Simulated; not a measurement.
The cell of Ge₂Pt₃ is invented: species swapped into a database cell of Yb2S3 (R-3c, No. 167), with Ge on the Yb sites and Pt on the S sites. The dimensions are guesses.

```cif
data_structure
_symmetry_space_group_name_H-M 'P 1'
_symmetry_Int_Tables_number 1
_cell_length_a 6.4991
_cell_length_b 6.4991
_cell_length_c 6.4991
_cell_angle_alpha 55.880
_cell_angle_beta 55.880
_cell_angle_gamma 55.880
_cell_volume 175.57
loop_
_atom_site_label
_atom_site_type_symbol
_atom_site_fract_x
_atom_site_fract_y
_atom_site_fract_z
_atom_site_occupancy
Ge1 Ge 0.84976 0.84976 0.84976 1
Ge2 Ge 0.65024 0.65024 0.65024 1
Ge3 Ge 0.15024 0.15024 0.15024 1
Ge4 Ge 0.34976 0.34976 0.34976 1
Pt1 Pt 0.75000 0.05220 0.44780 1
Pt2 Pt 0.44780 0.75000 0.05220 1
Pt3 Pt 0.05220 0.44780 0.75000 1
Pt4 Pt 0.25000 0.94780 0.55220 1
Pt5 Pt 0.55220 0.25000 0.94780 1
Pt6 Pt 0.94780 0.55220 0.25000 1
```

Computed with DFT PBE, scalar-relativistic, plane waves, PAW. Cutoff 420 eV, Gaussian smearing, Γ-centred meshes. Cell and atoms relax first on a coarse mesh, the cell is then made exact in the group found at 0.06 to 0.08 Å, and last on a converged mesh; the steps can't lower the symmetry of their start. No spin polarisation.

A guess keeps its type if space group and coordination stay and the shape of the cell changes little (axis ratios within about 15 %, angles within 6°); the volume may change.

**Question.** Does it keep its structure type, or change into something else?

**Answer.** It doesn't keep its type. The symmetry stays R-3c (No. 167). The volume per atom shrinks by 3.9 %, from 17.6 to 16.9 Å³. The shortest distance goes from 2.40 Å (Ge–Pt) to 2.50 Å (Ge–Pt). The ratio c/a of the conventional cell changes by a factor of 0.63. Counting neighbours within 15 % of an atom's shortest distance, the start has Ge 6, Pt 4 and the end Ge 7, Pt 4. In detail, at the end Ge has 6 Pt at 2.50–2.62 Å, 1 Ge at 2.87 Å and 1 Ge at 3.06 Å; around Pt lie 4 Ge at 2.50–2.62 Å.

```
Ge Pt
1.0
     3.51158    2.02741    3.95170
    -3.51158    2.02741    3.95170
     0.00000   -4.05482    3.95170
Ge Pt
4 6
Direct
  0.87893 0.87893 0.87893
  0.62107 0.62107 0.62107
  0.12107 0.12107 0.12107
  0.37893 0.37893 0.37893
  0.75000 0.05212 0.44788
  0.44788 0.75000 0.05212
  0.05212 0.44788 0.75000
  0.25000 0.94788 0.55212
  0.55212 0.25000 0.94788
  0.94788 0.55212 0.25000
```

The last run used a 6×6×6 mesh for its 10-atom cell and Gaussian smearing of 0.10 eV. Spin–orbit coupling, which can matter for Pt, is left out. A structure relaxed within its symmetry needn't be a true minimum. Another cell of the same search, in P-4m2, lies 176 meV/atom lower, so this cell isn't the stable form at this level.

Timing: 3 of the runs behind this (PBE cell relaxation; inputs of 5 to 10 atoms) needed 3.3 to 10 min of wall time each, on one thread of Intel Xeon at 2.5 GHz (Skylake/Cascade Lake). Launch command: `dft run input.yaml --threads 1 --pin off --max-ram 2560MiB --backend cpu --events-out ev --progress --plain --runs-dir out`. The hosts were shared with other jobs. The program was a development build.
